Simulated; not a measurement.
# C/hBN/Cu: a contact from a semiconductor to a metal

Is C/hBN/Cu a contact for electrons or for holes? The semiconductor is C diamond(111), undoped, with its far face capped by hydrogen, and the metal is Cu fcc(111), with hBN sheets between them (three sheets in the relaxed core). After relaxation the nearest pair at the metal is Cu–N at 2.99 Å, along the normal, too long for a bond. The common net has a side of 2.51 Å, which strains the semiconductor by -0.6 %, the layer between by +0.0 % and the metal by -2.2 %, against typed lattice constants near PBE's. The first steps treat the bulk crystals alone.

Calculated with an electronic-structure code; PBE+D3(BJ) DFT, plane waves, PAW files, in the first sound run; inputs show where later runs differ.

Most raw output is cut from this account.

## 1. Starting point

Symmetry: R-3m, No. 166, trigonal system. The conventional cell has a = 2.510 Å, b = 2.510 Å, c = 6.208 Å, α = 90.00°, β = 90.00°, γ = 120.00°. Nearest to C lie 4 C at 1.54 to 1.55 Å.

Coordinates:

```cif
data_structure
_symmetry_space_group_name_H-M 'P 1'
_symmetry_Int_Tables_number 1
_cell_length_a 2.5100
_cell_length_b 2.5100
_cell_length_c 6.2081
_cell_angle_alpha 90.000
_cell_angle_beta 90.000
_cell_angle_gamma 120.000
_cell_volume 33.87
loop_
_atom_site_label
_atom_site_type_symbol
_atom_site_fract_x
_atom_site_fract_y
_atom_site_fract_z
_atom_site_occupancy
C1 C 0.00000 0.00000 0.00000 1
C2 C 0.00000 0.00000 0.25000 1
C3 C 0.33333 0.66667 0.33333 1
C4 C 0.33333 0.66667 0.58333 1
C5 C 0.66667 0.33333 0.66667 1
C6 C 0.66667 0.33333 0.91667 1
```

## 2. The strained electrode, 6 atoms, electrode C diamond(111)

The electrode is held to the junction's net and relaxed along the normal; its spacing is used for the ideal lead layers.

The input, input.yaml:

```yaml
crystal:
  lattice:
    - [2.51, 0.0, 0.0]
    - [-1.255, 2.1737237635, 0.0]
    - [0.0, 0.0, 6.2080628731]
  atoms:
    - { symbol: C, position: [0.0, 0.0, 0.0] }
    - { symbol: C, position: [0.0, 0.0, 0.25] }
    - { symbol: C, position: [0.3333333333, 0.6666666667, 0.3333333333] }
    - { symbol: C, position: [0.3333333333, 0.6666666667, 0.5833333333] }
    - { symbol: C, position: [0.6666666667, 0.3333333333, 0.6666666667] }
    - { symbol: C, position: [0.6666666667, 0.3333333333, 0.9166666667] }
kpoints:
  mp_grid: { grid: [18, 18, 5] }
scf:
  occupations: { method: fermi_dirac, width: 0.1 }
  max_iter: 150
hamiltonian:
  xc: pbe
  dispersion: d3bj
relax:
  f_tol: 0.01
  max_steps: 40
  cell: { fix: [a, b, angles] }
```

Launch:

```bash
$ dft run input.yaml --threads 4 --pin off --max-ram 12288MiB --backend cpu --events-out ev --progress --plain --runs-dir out
```

Run time: 9.9 s. Hardware: 4 threads of Arm Neoverse V1, shared host; peak memory 0.35 GiB; 36 s of CPU time.

The steps of the relaxation:

```tsv
step	energy less that of the first step (eV)	largest force component (eV/Å)	pressure (GPa)	volume (Å³)
1	0.0000	0.0298	-1.53	33.87
2	-0.0075	0.1337	1.28	33.66
3	-0.0082	0.0735	1.60	33.63
4	-0.0086	0.0004	1.75	33.62
5*	-0.0071	0.0003	1.68	33.62
6	-0.0072	0.0000	1.72	33.62
7*	-0.0071	0.0000	1.72	33.62
```

Relaxation steps marked * repeat the geometry before them on a plane-wave basis chosen anew for their cell, so energy and pressure can jump there.

The run keeps the 36 symmetry operations that it works with, so distortions that break them were not tested.

```tsv
cell as run	before	after	change
a (Å)	2.510	2.510	+0.0 %
b (Å)	2.510	2.510	+0.0 %
c (Å)	6.208	6.162	-0.7 %
volume (Å³/atom)	5.65	5.60	-0.7 %
```

Final coordinates:

```
C
1.0
     2.51000    0.00000    0.00000
    -1.25500    2.17372    0.00000
     0.00000    0.00000    6.16197
C
6
Direct
  0.00000 0.00000 0.00002
  0.00000 0.00000 0.24998
  0.33333 0.66667 0.33335
  0.33333 0.66667 0.58331
  0.66667 0.33333 0.66669
  0.66667 0.33333 0.91665
```

This step gave:

- free energy: -1505.9966 eV
- Fermi energy: 15.61 eV
- pressure: 1.719 GPa

The relaxation ends with a largest force component of 3.7e-5 eV/Å.

## 3. The strained electrode, 3 atoms, electrode Cu fcc(111)

System of this step: Cu. Symmetry: R-3m, No. 166, trigonal system. The conventional cell has a = 2.510 Å, b = 2.510 Å, c = 6.385 Å, α = 90.00°, β = 90.00°, γ = 120.00°. Nearest to Cu lie 12 Cu at 2.51 to 2.57 Å.

input.yaml, the sections that differ from step 2:

```yaml
crystal:
  lattice:
    - [2.51, 0.0, 0.0]
    - [-1.255, 2.1737237635, 0.0]
    - [0.0, 0.0, 6.3847320554]
  atoms:
    - { symbol: Cu, position: [0.0, 0.0, 0.0] }
    - { symbol: Cu, position: [0.3333333333, 0.6666666667, 0.3333333333] }
    - { symbol: Cu, position: [0.6666666667, 0.3333333333, 0.6666666667] }
# kpoints, scf, hamiltonian, relax: as in step 2
```

Wall time 17 s (4 threads); peak memory 0.43 GiB.

Relaxation path:

```tsv
step	energy less that of the first step (eV)	largest force component (eV/Å)	pressure (GPa)	volume (Å³)
1	0.0000	0.0000	-3.78	34.84
2	-0.0214	0.0000	-1.79	34.34
3	-0.0312	0.0000	1.39	33.66
4	-0.0313	0.0000	0.95	33.75
5	-0.0313	0.0000	0.98	33.74
6*	-0.0302	0.0000	1.01	33.74
7	-0.0302	0.0000	0.98	33.75
8*	-0.0302	0.0000	0.98	33.75
```

Relaxation steps marked * repeat the geometry before them on a plane-wave basis chosen anew for their cell, so energy and pressure can jump there.

Forces are held to the 36 operations that the run works with; a distortion that breaks them can't arise in this run.

```tsv
conventional cell, symmetrised	before	after	change
a (Å)	2.510	2.510	+0.0 %
b (Å)	2.510	2.510	+0.0 %
c (Å)	6.385	6.186	-3.1 %
volume (Å³/atom)	11.61	11.25	-3.1 %
```

The relaxed structure:

```xyz
3
Lattice="2.5100 0.0000 0.0000 -1.2550 2.1737 0.0000 0.0000 0.0000 6.1857" Properties=species:S:1:pos:R:3 pbc="T T T"
Cu    0.0000    0.0000    0.0000
Cu    0.0000    1.4491    2.0619
Cu    1.2550    0.7246    4.1238
```

This step gave:

```
free energy  : -19877.3149 eV
Fermi energy : 17.87 eV
pressure     : 0.9775 GPa
```

## 4. Relaxing the interfaces

System of this step: C/hBN/Cu. The cell holds 18 atoms: 6 C, 3 B, 3 N, 5 Cu and 1 H. Its edges and angles: a = 2.510 Å, b = 2.510 Å, c = 41.629 Å, α = 90.0°, β = 90.0°, γ = 120.0°. Vacuum lies along c.

The bonds at the contact set its dipole, and with it the barrier heights, so the interface is relaxed first in a short slab. The dipole correction removes the field between the unlike outer faces.

The input, input.yaml:

```yaml
crystal:
  lattice:
    - [2.51, 0.0, 0.0]
    - [-1.255, 2.1737237635, 0.0]
    - [0.0, 0.0, 41.6290232287]
  atoms:
    - { symbol: C, position: [0.0, 0.0, 0.1921736178] }
    - { symbol: C, position: [0.33333333, 0.66666667, 0.204600971] }
    - { symbol: C, position: [0.33333333, 0.66666667, 0.2418830304] }
    - { symbol: C, position: [0.66666667, 0.33333333, 0.2543103835] }
    - { symbol: C, position: [0.66666667, 0.33333333, 0.291592443] }
    - { symbol: C, position: [0.0, 0.0, 0.3040197961] }
    - { symbol: B, position: [0.33333333, 0.66666667, 0.3736827326] }
    - { symbol: "N", position: [0.66666667, 0.33333333, 0.3736827326] }
    - { symbol: "N", position: [0.33333333, 0.66666667, 0.453675001] }
    - { symbol: B, position: [0.66666667, 0.33333333, 0.453675001] }
    - { symbol: B, position: [0.33333333, 0.66666667, 0.5336672694] }
    - { symbol: "N", position: [0.66666667, 0.33333333, 0.5336672694] }
    - { symbol: Cu, position: [0.66666667, 0.33333333, 0.6033302059] }
    - { symbol: Cu, position: [0.0, 0.0, 0.6544542499] }
    - { symbol: Cu, position: [0.33333333, 0.66666667, 0.705578294] }
    - { symbol: Cu, position: [0.66666667, 0.33333333, 0.7567023381] }
    - { symbol: Cu, position: [0.0, 0.0, 0.8078263822] }
    - { symbol: H, position: [0.0, 0.0, 0.1657497454] }
kpoints:
  mp_grid: { grid: [12, 12, 1] }
scf:
  occupations: { method: fermi_dirac, width: 0.1 }
  max_iter: 150
hamiltonian:
  xc: pbe
  dispersion: d3bj
efield:
  axis: 3
  dipole_correction: true
relax:
  f_tol: 0.04
  max_steps: 60
output:
  forces: true
```

Run time: 73 s. Hardware: 4 threads; peak memory 0.89 GiB.

The steps of the relaxation:

```tsv
step	energy less that of the first step (eV)	largest force component (eV/Å)
1	0.0000	4.3963
2	-0.4073	2.1773
3	-0.5080	0.6706
4	-0.5205	0.2231
5	-0.5250	0.0606
6	-0.5264	0.0266
```

Forces are held to the 6 operations that the run works with; a distortion that breaks them can't arise in this run.

The atoms that moved most (Å):

```tsv
atom	dx	dy	dz	length
Cu17	0.000	0.000	-0.220	0.220
C5	0.000	0.000	0.215	0.215
Cu16	0.000	0.000	-0.168	0.168
C1	0.000	0.000	0.143	0.143
H18	0.000	0.000	0.135	0.135
C3	0.000	0.000	0.123	0.123
C2	0.000	0.000	0.111	0.111
Cu15	0.000	0.000	-0.096	0.096
```

Final coordinates:

```cif
data_structure
_symmetry_space_group_name_H-M 'P 1'
_symmetry_Int_Tables_number 1
_cell_length_a 2.5100
_cell_length_b 2.5100
_cell_length_c 41.6290
_cell_angle_alpha 90.000
_cell_angle_beta 90.000
_cell_angle_gamma 120.000
_cell_volume 227.13
loop_
_atom_site_label
_atom_site_type_symbol
_atom_site_fract_x
_atom_site_fract_y
_atom_site_fract_z
_atom_site_occupancy
C1 C 0.00000 0.00000 0.19560 1
C2 C 0.33333 0.66667 0.20726 1
C3 C 0.33333 0.66667 0.24484 1
C4 C 0.66667 0.33333 0.25650 1
C5 C 0.66667 0.33333 0.29675 1
C6 C 0.00000 0.00000 0.30374 1
B7 B 0.33333 0.66667 0.37195 1
N8 N 0.66667 0.33333 0.37231 1
N9 N 0.33333 0.66667 0.45220 1
B10 B 0.66667 0.33333 0.45206 1
B11 B 0.33333 0.66667 0.53273 1
N12 N 0.66667 0.33333 0.53256 1
Cu13 Cu 0.66667 0.33333 0.60437 1
Cu14 Cu 0.00000 0.00000 0.65394 1
Cu15 Cu 0.33333 0.66667 0.70327 1
Cu16 Cu 0.66667 0.33333 0.75267 1
Cu17 Cu 0.00000 0.00000 0.80254 1
H18 H 0.00000 0.00000 0.16899 1
```

This step gave:

```
free energy  : -36275.7040 eV
Fermi energy : 7.103 eV
```

The largest force component on a free atom ends at 0.027 eV/Å. At one or more of this run's solves the program warned of density in the dipole ramp over its bound, where dipole, forces and levels can be off.

## 5. The contact's transmission, atomic planes in the barrier 1, gap between the electrodes 5.83 Å

This step: PBE DFT, plane waves, PAW files; ballistic transmission by layer matching between semi-infinite leads.

System of this step: C/hBN/Cu. The cell holds 40 atoms: 24 C, 1 B, 1 N, 13 Cu and 1 H. Cell: a = 2.510 Å, b = 2.510 Å, c = 82.689 Å, α = 90.0°, β = 90.0°, γ = 120.0°. Regions: left electrode, 24 atoms (24 C); barrier, 2 atoms (1 B and 1 N); right electrode, 13 atoms (13 Cu). Vacuum lies along c.

The semiconductor is one lead and the metal the other. The lead's open channels mark its band edges against the Fermi level.

The input, input.yaml:

```yaml
crystal:
  lattice:
    - [2.51, 0.0, 0.0]
    - [-1.255, 2.1737237635, 0.0]
    - [0.0, 0.0, 82.6890107852]
  atoms:
    - { symbol: C, position: [0.0, 0.0, 0.1826119318] }
    - { symbol: C, position: [0.33333333, 0.66666667, 0.1888247722] }
    - { symbol: C, position: [0.33333333, 0.66666667, 0.2074518531] }
    - { symbol: C, position: [0.66666667, 0.33333333, 0.2136646935] }
    - { symbol: C, position: [0.66666667, 0.33333333, 0.2322917744] }
    - { symbol: C, position: [0.0, 0.0, 0.2385046148] }
    - { symbol: C, position: [0.0, 0.0, 0.2571316957] }
    - { symbol: C, position: [0.33333333, 0.66666667, 0.2633445361] }
    - { symbol: C, position: [0.33333333, 0.66666667, 0.281971617] }
    - { symbol: C, position: [0.66666667, 0.33333333, 0.2881844574] }
    - { symbol: C, position: [0.66666667, 0.33333333, 0.3068115383] }
    - { symbol: C, position: [0.0, 0.0, 0.3130243787] }
    - { symbol: C, position: [0.0, 0.0, 0.3316514596] }
    - { symbol: C, position: [0.33333333, 0.66666667, 0.3378643] }
    - { symbol: C, position: [0.33333333, 0.66666667, 0.3564913809] }
    - { symbol: C, position: [0.66666667, 0.33333333, 0.3627042213] }
    - { symbol: C, position: [0.66666667, 0.33333333, 0.3813313022] }
    - { symbol: C, position: [0.0, 0.0, 0.3875441426] }
    - { symbol: C, position: [0.0, 0.0, 0.4061712235] }
    - { symbol: C, position: [0.33333333, 0.66666667, 0.4123840639] }
    - { symbol: C, position: [0.33333333, 0.66666667, 0.4310111448] }
    - { symbol: C, position: [0.66666667, 0.33333333, 0.4372239852] }
    - { symbol: C, position: [0.66666667, 0.33333333, 0.4574912297] }
    - { symbol: C, position: [0.0, 0.0, 0.4610082045] }
    - { symbol: B, position: [0.33333333, 0.66666667, 0.4954817102] }
    - { symbol: "N", position: [0.66666667, 0.33333333, 0.4953953307] }
    - { symbol: Cu, position: [0.66666667, 0.33333333, 0.5315468356] }
    - { symbol: Cu, position: [0.0, 0.0, 0.5565030066] }
    - { symbol: Cu, position: [0.33333333, 0.66666667, 0.5813361447] }
    - { symbol: Cu, position: [0.66666667, 0.33333333, 0.6062716227] }
    - { symbol: Cu, position: [0.0, 0.0, 0.6312071006] }
    - { symbol: Cu, position: [0.33333333, 0.66666667, 0.6561425786] }
    - { symbol: Cu, position: [0.66666667, 0.33333333, 0.6810780565] }
    - { symbol: Cu, position: [0.0, 0.0, 0.7060135344] }
    - { symbol: Cu, position: [0.33333333, 0.66666667, 0.7309490124] }
    - { symbol: Cu, position: [0.66666667, 0.33333333, 0.7558844903] }
    - { symbol: Cu, position: [0.0, 0.0, 0.7808199683] }
    - { symbol: Cu, position: [0.33333333, 0.66666667, 0.8057554462] }
    - { symbol: Cu, position: [0.66666667, 0.33333333, 0.8306909241] }
    - { symbol: H, position: [0.0, 0.0, 0.1693090759] }
kpoints:
  mp_grid: { grid: [12, 12, 1] }
scf:
  occupations: { method: fermi_dirac, width: 0.1 }
  max_iter: 150
hamiltonian:
  xc: pbe
efield:
  axis: 3
  dipole_correction: true
output:
  transmission:
    kmesh: [24, 24]
    e_range: [-2.5, 2.5]
    de: 0.05
    leads: [[10, 12], [33, 34]]
  dos: { projected: true, e_range: [-6, 5], de: 0.05 }
  write_potential: true
  write_density: true
  volumetric_format: npy
  elf: true
```

The job ended after 4.9 min (4 threads; peak memory 3.4 GiB).

This step gave:

```yaml
free_energy: -92702.1788 eV
fermi_energy: 9.605 eV
level_to_which_the_leads_are_filled: 0 eV from the Fermi level
transmission_at_the_fermi_level_a_spin_zone_mean: 0
channels_of_the_lower_lead: 0
channels_of_the_upper_lead: 0.7865
potential_step_in_the_lower_lead: 1.5 meV
potential_step_in_the_upper_lead: 5.6 meV
work_function_upper_face: 4.878 eV
work_function_lower_face: 1.352 eV
dipole_moment: -0.1063 e·Å
dipole_field: -0.04263 V/Å
```

One spin. Transmission, zone mean against energy, zero at the Fermi level:

energy (eV), transmission, zone mean and a bar:
```
   -2.400    0.00085 ###################
   -2.350    0.00134 ##############################
   -2.200    0.00067 ###############
   -2.000    0.00015 ###
   -1.800    0.00000 
   -1.600    0.00000 
   -1.400    0.00000 
   -1.200    0.00000 
   -1.000    0.00000 
   -0.800    0.00000 
   -0.600    0.00000 
   -0.400    0.00000 
   -0.200    0.00000 
    0.000    0.00000 
    0.200    0.00000 
    0.400    0.00000 
    0.600    0.00000 
    0.800    0.00000 
    1.000    0.00000 
    1.200    0.00000 
    1.400    0.00000 
    1.600    0.00000 
    1.800    0.00000 
    2.000    0.00000 
    2.200    0.00000 
    2.400    0.00006 #
```

One spin. The open channels, zone mean by energy, zero at the Fermi level:

```tsv
energy (eV)	lower lead	upper lead
-2.50	0.172	1.65
-2.35	0.0990	1.73
-2.25	0.0990	1.69
-2.10	0.0365	1.54
-1.95	0.00521	1.67
-1.80	0	1.88
-1.70	0	1.84
-1.55	0	0.939
-1.40	0	0.533
-1.30	0	0.575
-1.15	0	0.609
-1.00	0	0.630
-0.90	0	0.672
-0.75	0	0.703
-0.60	0	0.724
-0.45	0	0.724
-0.35	0	0.745
-0.20	0	0.786
-0.05	0	0.786
0.00	0	0.786
0.05	0	0.786
0.20	0	0.786
0.35	0	0.807
0.45	0	0.839
0.60	0	0.839
0.75	0	0.828
0.90	0	0.818
1.00	0	0.818
1.15	0	0.807
1.30	0	0.859
1.40	0	0.859
1.55	0	0.833
1.70	0	0.812
1.80	0	0.812
1.95	0	0.771
2.10	0	0.760
2.25	0	0.75
2.35	0.0312	0.771
2.50	0.104	0.740
```

Projected DOS an atom over height of the atomic layer and energy from the Fermi level. Layers: H C C C C C C C C C C C C C C C C C C C C C C C2 BN Cu Cu Cu Cu Cu Cu Cu Cu Cu Cu Cu Cu Cu; projections on atoms miss part of the total, and the computed bands can run out at the top of the range; a column is the mean of 3 neighbouring layers, the last of those left over.

Ten even steps from '0' (0.00 states/eV) to '9' (4.31 states/eV), each cell a mean:
```
0000000000000
0000000000000
0000000000000
0000000000000
0000000000000
0000000000000
0000000000000
0000000000000
0000000000000
0000000000000
0000000000000
0000000000000
0000000001111
0000000068889
0000000057777
0000000056668
0000000047776
0000000034444
0000000034444
0000000023332
0000000011111
0000000000000
```
Columns: height of the atomic layer (Å) from 14.9 to 67.7 (not evenly spaced); rows upwards: energy from the Fermi level (eV) from -6 to 5.

Valence density in the ca plane at fractional y = 0.333, with atoms of C and N and Cu within 0.2 Å of it. It is the smooth field of the valence electrons, not physical close to the nuclei.

Values in e/Å³, 5 rows by 16 columns, each cell a mean:
```
 1  0  0  0  1  1  1  0  0  2  0  0  8  1  0  0
 2  0  0  0  1  1  2  0  0  3  1  1 29  2  0  0
 1  0  0  0  1  1  1  0  0  2  0  0  7  1  0  0
 1  0  1  0  1  0  1  0  0  1  0  0  0  0  1  0
 1  0  1  0  1  0  1  0  0  1  0  0  0  0  1  0
```
Columns run along c (16.0 Å, from fractional 0.38 to 0.57 of the cell), rows up along a (2.5 Å). Atoms in or near the plane, at fractional coordinates: C at (0.44, 0.67), C at (0.46, 0.67), N at (0.50, 0.67), Cu at (0.53, 0.67).

Electrostatic potential energy in the ca plane at fractional y = 0.333, with atoms of C and N and Cu within 0.2 Å of it. With pseudopotentials it is smooth inside the atoms' cores, unlike the true potential.

Ten even steps from '0' (-55 eV) to '9' (13 eV), each cell a mean:
```
56899988999865787558999996579999843479988999
02799999999720475116999983148999621269999999
00699999999600274006999971028999511159999999
13799999999731586227999984259999631269999999
67899888899876888678999997689999864589988999
88888877888888999888999998889999988899866899
87788877888788999878999998789999999999865799
88889877898888999888999998889999987899876899
```
Columns run along c (16.0 Å, from fractional 0.38 to 0.57 of the cell; values clipped at the 3rd and 97th percentile), rows up along a (2.5 Å). Atoms in or near the plane, at fractional coordinates: C at (0.44, 0.67), C at (0.46, 0.67), N at (0.50, 0.67), Cu at (0.53, 0.67).

ELF in the ca plane at fractional y = 0.333, with atoms of C and N and Cu within 0.2 Å of it. It is the smooth field of the valence electrons, not physical close to the nuclei.

Values, 5 rows by 16 columns, each cell a mean:
```
0.22 0.20 0.45 0.61 0.60 0.62 0.11 0.68 0.72 0.20 0.22 0.29 0.21 0.20 0.22 0.21
0.04 0.04 0.33 0.38 0.53 0.37 0.11 0.62 0.51 0.24 0.34 0.51 0.25 0.25 0.25 0.28
0.24 0.23 0.46 0.62 0.59 0.63 0.11 0.68 0.73 0.20 0.21 0.27 0.21 0.20 0.22 0.21
0.63 0.61 0.49 0.43 0.36 0.60 0.16 0.38 0.48 0.11 0.20 0.21 0.19 0.18 0.20 0.18
0.62 0.61 0.49 0.44 0.36 0.61 0.16 0.40 0.50 0.11 0.20 0.20 0.19 0.19 0.19 0.18
```
Columns run along c (16.0 Å, from fractional 0.40 to 0.59 of the cell), rows up along a (2.5 Å). Atoms in or near the plane, at fractional coordinates: C at (0.44, 0.67), C at (0.46, 0.67), N at (0.50, 0.67), Cu at (0.53, 0.67).

The semiconductor's channels close between -1.90 and +2.30 eV. In the worse lead the potential repeats within 5.6 meV, which the program lets pass.

[end of part 1 of 3]

[Logs are printed without paths, hosts, clocks, repeated set-up lines and the standing remarks that a program may print on its own settings, such as how far it seeks lower states.]

[Hosts, paths, dates, database ids (printed as entryN), source tags and the programs' standing remarks are cut or masked in the printed files.]
